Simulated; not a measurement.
## Sn started on a Ti site in cubic perovskite SrTiO3, 40 atoms, charge 0

All numbers come from an electronic-structure code (PAW, plane waves, no spin–orbit coupling) at the single k point (¼, ¼, ¼) without its symmetry partners. The atoms were relaxed with PBEsol in a fixed cell; other functionals are single points on those atoms unless said otherwise. The valence top and gap of the host come from its small cell on a dense mesh, with the band extrema sought between the mesh points, lined up by the mean potential, PBEsol gap 1.85 eV, r²SCAN gap 2.29 eV.

Relaxed structure:

```yaml
crystal:
  lattice:
    - [7.78282, 0.00000, 0.00000]
    - [0.00000, 7.78282, 0.00000]
    - [0.00000, 0.00000, 7.78282]
  atoms:
    - { symbol: Sr, position: [0.00011, 0.00129, 0.00014] }
    - { symbol: Sr, position: [0.99794, 0.99637, 0.50867] }
    - { symbol: Sr, position: [0.99566, 0.50946, 0.99847] }
    - { symbol: Sr, position: [0.99335, 0.50471, 0.50521] }
    - { symbol: Sr, position: [0.50817, 0.99883, 0.99594] }
    - { symbol: Sr, position: [0.50470, 0.99393, 0.50389] }
    - { symbol: Sr, position: [0.50410, 0.50599, 0.99342] }
    - { symbol: Sr, position: [0.50071, 0.50146, 0.50104] }
    - { symbol: Sn, position: [0.24870, 0.24984, 0.24911] }
    - { symbol: Ti, position: [0.25276, 0.25354, 0.74951] }
    - { symbol: Ti, position: [0.25252, 0.75004, 0.25281] }
    - { symbol: Ti, position: [0.25083, 0.75295, 0.75308] }
    - { symbol: Ti, position: [0.74900, 0.25317, 0.25269] }
    - { symbol: Ti, position: [0.75292, 0.25165, 0.75201] }
    - { symbol: Ti, position: [0.75205, 0.75348, 0.25082] }
    - { symbol: Ti, position: [0.75058, 0.75142, 0.75060] }
    - { symbol: O, position: [0.21688, 0.27532, 0.99165] }
    - { symbol: O, position: [0.27778, 0.22230, 0.50610] }
    - { symbol: O, position: [0.25677, 0.72375, 0.99742] }
    - { symbol: O, position: [0.24018, 0.77470, 0.49900] }
    - { symbol: O, position: [0.77412, 0.24131, 0.99785] }
    - { symbol: O, position: [0.72198, 0.25732, 0.49923] }
    - { symbol: O, position: [0.73894, 0.75620, 0.99831] }
    - { symbol: O, position: [0.75729, 0.74227, 0.49938] }
    - { symbol: O, position: [0.99118, 0.21966, 0.27702] }
    - { symbol: O, position: [0.99686, 0.25630, 0.72165] }
    - { symbol: O, position: [0.99719, 0.77445, 0.23882] }
    - { symbol: O, position: [0.99781, 0.74118, 0.75723] }
    - { symbol: O, position: [0.50563, 0.27801, 0.21983] }
    - { symbol: O, position: [0.49846, 0.24244, 0.77592] }
    - { symbol: O, position: [0.49862, 0.72411, 0.25835] }
    - { symbol: O, position: [0.49884, 0.75694, 0.73985] }
    - { symbol: O, position: [0.27552, 0.99233, 0.21948] }
    - { symbol: O, position: [0.23962, 0.99820, 0.77296] }
    - { symbol: O, position: [0.21976, 0.50680, 0.27631] }
    - { symbol: O, position: [0.25663, 0.49961, 0.72408] }
    - { symbol: O, position: [0.72200, 0.99818, 0.25570] }
    - { symbol: O, position: [0.75555, 0.99889, 0.74124] }
    - { symbol: O, position: [0.77438, 0.49981, 0.24248] }
    - { symbol: O, position: [0.74058, 0.49986, 0.75613] }
```

Chemical potentials μ are those of reference phases of the elements at zero temperature by the same functional (the usual solids, diamond for C, grey Sn, and the molecules H2, N2, O2, F2, Cl2, Br2 and S8).

```tsv
functional	E(defect) − E(host) − Σ nμ + q·E_VBM (eV)	monopole (eV)	alignment (eV)	formation energy at E_F = VBM (eV)	moment (μB)	wall time, shared host
PBEsol	4.83	0.00	0.00	4.83	0 (no spin)	32 s on NVIDIA H100 (relaxation)
r²SCAN	5.19	0.00	0.00	5.19	0 (no spin)	40 s on 2 threads of EPYC 7R13
```

r²SCAN one-electron levels near the gap (the ten most localised at most), from the host's valence top:

```
level (eV)  spin  filling  atoms sharing it  element of the atom with most weight
     -0.29  both     2.00              21.9                                spread
     -0.29  both     2.00              23.0                                spread
     -0.20  both     2.00              21.5                                spread
     -0.15  both     2.00              18.1                                spread
     -0.15  both     2.00              21.5                                spread
     -0.15  both     2.00              22.5                                spread
```

All elements are taken at their own reference at once; growth conditions shift these energies, within the limits that competing phases set.

The ideal cubic host may itself distort, and that gain is in these energies.

One k point and a cell of this size can leave errors of several tenths of an eV in such numbers.
